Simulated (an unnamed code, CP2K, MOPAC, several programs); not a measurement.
Energy against volume for Al₃InN₄, ordered on the wurtzite lattice (P3m1) with 8 atoms a cell, at fixed shape and fractional coordinates, computed by several methods (PBE and r2SCAN, where shown, with plane waves in the unnamed code); the cell shown is that of r2SCAN. With free coordinates or axes held, a curve is too stiff, and on another method's shape its minimum isn't the method's own volume. Space group P3m1 (No. 156), trigonal; conventional cell a = 3.203 Å, c = 10.466 Å, 11.63 Å³ an atom. Al is surrounded by 4 N at 1.89–1.93 Å; Al is surrounded by 4 N at 1.87–1.94 Å; Al is surrounded by 4 N at 1.89–1.94 Å; In is surrounded by 4 N at 2.07–2.19 Å; N is surrounded by 4 Al at 1.89–1.94 Å; N is surrounded by 1 Al at 1.87 Å and 3 In at 2.07 Å; N is surrounded by 3 Al at 1.93 Å and 1 In at 2.19 Å. Simulation only: spin-unpolarised, and no claim that this is the phase found in nature. Energies count from each curve's lowest point; fits are third-order Birch-Murnaghan.

Space group P3m1 (No. 156). a = 3.203 Å, b = 3.203 Å, c = 10.466 Å, α = 90.00°, β = 90.00°, γ = 120.00°

| atom | site | symmetry | x | y | z |
| --- | --- | --- | --- | --- | --- |
| Al | 1b | 3m. | 0.3333 | 0.6667 | 0.0146 |
| Al | 1b | 3m. | 0.3333 | 0.6667 | 0.4848 |
| Al | 1c | 3m. | 0.6667 | 0.3333 | 0.2500 |
| In | 1c | 3m. | 0.6667 | 0.3333 | 0.7514 |
| N | 1b | 3m. | 0.3333 | 0.6667 | 0.1949 |
| N | 1b | 3m. | 0.3333 | 0.6667 | 0.6633 |
| N | 1c | 3m. | 0.6667 | 0.3333 | 0.4301 |
| N | 1c | 3m. | 0.6667 | 0.3333 | 0.9608 |

PM7 (MOPAC), on the shape of the cell shown, as a cluster of 72 atoms at the zone centre:
```tsv
V (Å³/atom)	E (meV/atom)
10.231	973.85
10.929	468.64
11.626	171.53
12.324	29.19
13.022	0.00
```
The lowest point is an end point, so the minimum isn't bracketed.

Question: PBE/SZV (CP2K), on the shape of the cell shown, gives

| V (Å³/atom) | E (meV/atom) |
| --- | --- |
| 10.231 | 313.71 |
| 10.929 | 139.79 |
| 11.626 | 41.65 |
| 12.324 | 0.00 |
| 13.022 | 0.69 |

What equilibrium volume and bulk modulus follow?

Answer: V₀ = 12.65 Å³ an atom and B₀ = 153 GPa.

Question: r2SCAN, on the shape of its own relaxed cell, gives
```
V (Å³/atom)  E (meV/atom)
     10.929         27.70
     11.278          6.57
     11.626          0.00
     11.975          5.94
     12.324         22.63
```
What equilibrium volume and bulk modulus follow?

Answer: V₀ = 11.63 Å³ an atom and B₀ = 191 GPa.

light PBE (260 eV, its own mesh), on the shape of the cell shown:

| V (Å³/atom) | E (meV/atom) |
| --- | --- |
| 10.696 | 98.81 |
| 11.161 | 46.54 |
| 11.626 | 8.17 |
| 12.092 | 0.00 |
| 12.557 | 20.53 |
| 13.022 | 48.79 |

The points scatter about a smooth fit, as a low cutoff and a light mesh can make them, so no fit is quoted.

Question: PBE/DZVP (CP2K), on the shape of the cell shown, gives
```tsv
V (Å³/atom)	E (meV/atom)
10.231	168.00
10.929	50.06
11.626	0.00
12.324	0.21
13.022	37.77
```
What equilibrium volume and bulk modulus follow?

Answer: V₀ = 11.96 Å³ an atom and B₀ = 170 GPa.

Wall-clock times, where recorded: PBE single point in the unnamed code (6 runs, 8 atoms), 1.3 to 1.8 s each on 2 threads; r2SCAN single point in the unnamed code (5 runs, 8 atoms), 9 to 11 s each on 2 threads. They ran on Arm Neoverse V1. Each time covers all that its run computed. The hosts were shared, and the unnamed code was a development build.
